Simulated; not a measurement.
# TlBiS2: the cost of one run

Program: an electronic-structure code. Level of theory: DFT PBEsol, frozen-core PAW, scalar-relativistic unless said. These are calculated values, not measurements.

1 further run of the same task is left out (it didn't finish). Runs told in other sessions of the task aren't counted.

**1. Starting point**

The structure is trigonal, space group R-3m (No. 166). Conventional cell: a = 4.104 Å, b = 4.104 Å, c = 21.872 Å, α = 90.00°, β = 90.00°, γ = 120.00°. Tl (site symmetry -3m) has 6 S at 3.16 Å in its first shell of neighbours. Bi (site symmetry -3m) has 6 S at 2.83 Å in its first shell of neighbours. S (site symmetry 3m) has 3 Bi at 2.83 Å and 3 Tl at 3.16 Å in its first shell of neighbours.

Structure file:

```
CELL_PARAMETERS angstrom
2.05205 1.18475 7.29067
-2.05205 1.18475 7.29067
0.00000 -2.36950 7.29067
ATOMIC_POSITIONS crystal
Tl 0.50000 0.50000 0.50000
Bi 0.00000 0.00000 0.00000
S 0.26240 0.26240 0.26240
S 0.73760 0.73760 0.73760
```

Cartesian axes are those of the input's lattice vectors. The structure goes back to a database entry.

**2. Cell and atoms relaxed, PAW**

Contents of input.yaml:

```yaml
crystal:
  lattice:
    - [2.05205000001, 1.18475161989, 7.2906666667]
    - [-2.05205000001, 1.18475161989, 7.2906666667]
    - [0.0, -2.36950323979, 7.2906666667]
  atoms:
    - { symbol: Tl, position: [0.5, 0.5, 0.5] }
    - { symbol: Bi, position: [0.0, 0.0, 0.0] }
    - { symbol: S, position: [0.2624, 0.2624, 0.2624] }
    - { symbol: S, position: [0.7376, 0.7376, 0.7376] }
kpoints:
  mp_grid: { grid: [8, 8, 8] }
scf:
  occupations: { method: fermi_dirac, width: 0.1 }
hamiltonian:
  xc: pbesol
  pseudopotentials: { kind: paw }
relax:
  f_tol: 0.002
  max_steps: 80
  cell: {}
output:
  forces: true
  stress: true
  write_density: true
  write_potential: true
  elf: true
  volumetric_format: npy
```

On the command line:

```bash
$ dft run input.yaml --threads 1 --pin off --max-ram 3072MiB --backend cpu --events-out ev --progress --plain --runs-dir out
```

What time and memory should one allow on 1 thread of Intel Xeon Platinum 8259CL at 2.50GHz (Skylake/Cascade Lake), shared host?

About 39 s, with a peak of 0.55 GiB.
